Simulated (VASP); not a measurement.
## AlGaN2: relaxation of cell and atoms with PBE

The system is AlGaN2.

```
Al Ga N
1.0
     3.17410    0.00000    0.00000
    -1.58705    2.74885    0.00000
     0.00000    0.00000   10.28400
Al Ga N
2 2 4
Direct
  0.00000 0.00000 0.24660
  0.66667 0.33333 0.00360
  0.66667 0.33333 0.49747
  0.00000 0.00000 0.75399
  0.66667 0.33333 0.18932
  0.00000 0.00000 0.43222
  0.66667 0.33333 0.68981
  0.00000 0.00000 0.94720
```

The cell was built by a generator and needn't be a form met in nature.

- Program: VASP 6.6.1
- Task: relaxation of cell and atoms
- Functional: PBE
- Potentials or basis: VASP PAW PBE potentials, release 64 (Al, Ga_d, N)
- Cutoff: 520 eV
- k mesh: 10 × 10 × 4
- Occupations: gaussian, width 0.03 eV
- Spin: no spin polarisation
- Further INCAR settings: ALGO = Normal; EDIFF = 1e-06; IBRION = 2; EDIFFG = -0.01; NSW = 90; ISIF = 3

The relaxed volume is 11.19 Å³/atom. The relaxed cell is a = 3.172 Å, b = 3.172 Å, c = 10.276 Å, α = 90.00°, β = 90.00°, γ = 120.00°. The space group after relaxing (to 0.05 Å) is P3m1 (No. 156). The energy gained by relaxing is 0.0 meV/atom, the ionic steps are 7 and the pressure after relaxing is 0.0 GPa. The largest force after relaxing is 0.009 eV/Å. The band gap on the k mesh is 2.59 eV, direct.

Forces on the atoms (eV/Å):
```
Al   0.000  0.000 -0.005
Al   0.000  0.000  0.007
Ga   0.000  0.000 -0.009
Ga   0.000  0.000  0.001
N    0.000  0.000  0.001
N    0.000  0.000 -0.004
N    0.000  0.000  0.003
N    0.000  0.000  0.007
```

The path:
| step | energy change (eV) | largest force (eV/Å) | pressure (GPa) | volume (Å³) |
| --- | --- | --- | --- | --- |
| 1 | 0.0000 | 0.0439 | -0.36 | 89.73 |
| 2 | -0.0001 | 0.0248 | 0.32 | 89.40 |
| 3 | -0.0002 | 0.0170 | -0.02 | 89.55 |
| 4 | -0.0002 | 0.0171 | 0.08 | 89.54 |
| 5 | -0.0002 | 0.0187 | 0.00 | 89.55 |
| 6 | -0.0002 | 0.0174 | 0.02 | 89.54 |
| 7 | -0.0002 | 0.0086 | 0.03 | 89.54 |

Final structure:
```cif
data_structure
_symmetry_space_group_name_H-M 'P 1'
_symmetry_Int_Tables_number 1
_cell_length_a 3.1720
_cell_length_b 3.1720
_cell_length_c 10.2762
_cell_angle_alpha 90.000
_cell_angle_beta 90.000
_cell_angle_gamma 120.000
_cell_volume 89.54
loop_
_atom_site_label
_atom_site_type_symbol
_atom_site_fract_x
_atom_site_fract_y
_atom_site_fract_z
_atom_site_occupancy
Al1 Al 0.00000 0.00000 0.24653 1
Al2 Al 0.66667 0.33333 0.00360 1
Ga1 Ga 0.66667 0.33333 0.49730 1
Ga2 Ga 0.00000 0.00000 0.75406 1
N1 N 0.66667 0.33333 0.18937 1
N2 N 0.00000 0.00000 0.43223 1
N3 N 0.66667 0.33333 0.68981 1
N4 N 0.00000 0.00000 0.94731 1
```

Levels at points of the mesh, in eV from the valence-band top:
| k point | band 22 | band 23 | band 24 | band 25 | band 26 | band 27 | band 28 | band 29 | band 30 | band 31 |
| --- | --- | --- | --- | --- | --- | --- | --- | --- | --- | --- |
| (0.00, 0.00, 0.00) | -0.47 | -0.47 | -0.17 | 0.00 | 0.00 | 2.59 | 4.53 | 5.11 | 5.68 | 8.77 |
| (0.50, 0.00, 0.00) | -1.82 | -1.79 | -1.77 | -1.72 | -0.95 | 4.53 | 4.56 | 5.31 | 5.68 | 6.43 |
| (0.00, 0.00, 0.50) | -0.93 | -0.42 | -0.42 | -0.02 | -0.02 | 3.36 | 3.97 | 5.01 | 5.72 | 8.77 |
| (0.50, 0.00, 0.50) | -2.23 | -1.69 | -1.45 | -1.30 | -1.15 | 4.12 | 4.79 | 5.23 | 5.40 | 7.60 |

Run time: 81 s on 8 MPI ranks on Intel(R) Xeon(R) Platinum 8488C (Sapphire Rapids), with other jobs on the host, peak memory 0.32 GiB a rank.

A k mesh can miss the band edges. As with any semilocal functional, this PBE gap is likely too small.
